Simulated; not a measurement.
Method: DFT PBE, scalar-relativistic, plane waves, PAW. Settings: cutoff 420 eV, Γ-centred meshes spaced at most about 0.3 Å⁻¹, and about 0.25 Å⁻¹ or finer for metals (2π included), Gaussian smearing. No spin polarisation.

Temperature and zero-point effects are left out.

Question: Order these relaxed structures of TiRu4 by energy, lowest first, with the energy over the lowest of them.
A.

```
Ti Ru
1.0
     2.75635    0.00000    0.00000
    -1.37817    2.38707    0.00000
     0.00000    0.00000   10.84132
Ti Ru
1 4
Direct
  0.00000 0.00000 0.00000
  0.66667 0.33333 0.40491
  0.33333 0.66667 0.59509
  0.66667 0.33333 0.79513
  0.33333 0.66667 0.20487
```

B.

```
Ti Ru
1.0
     4.77156    0.00000    0.00000
     0.00000    4.34934    0.00000
    -2.44921    0.00000    6.84454
Ti Ru
2 8
Direct
  0.24895 0.75000 0.19902
  0.75105 0.25000 0.80098
  0.53660 0.25000 0.39914
  0.46340 0.75000 0.60086
  0.34524 0.25000 0.00553
  0.07021 0.75000 0.79305
  0.13762 0.25000 0.59604
  0.92979 0.25000 0.20695
  0.86238 0.75000 0.40396
  0.65476 0.75000 0.99447
```

Answer: B (0 meV/atom), A (104 meV/atom). Forms: B P2_1/m; A P-3m1. Counting all near atoms (those within 1.25 times the shortest distance at each site): B has Ti 12, Ru 12; A has Ti 12, Ru 12. Both come from invented guesses.

Cells relaxed within their symmetry can be saddle points. Some candidate types were left out of the draw beforehand, so a known form may be missing.
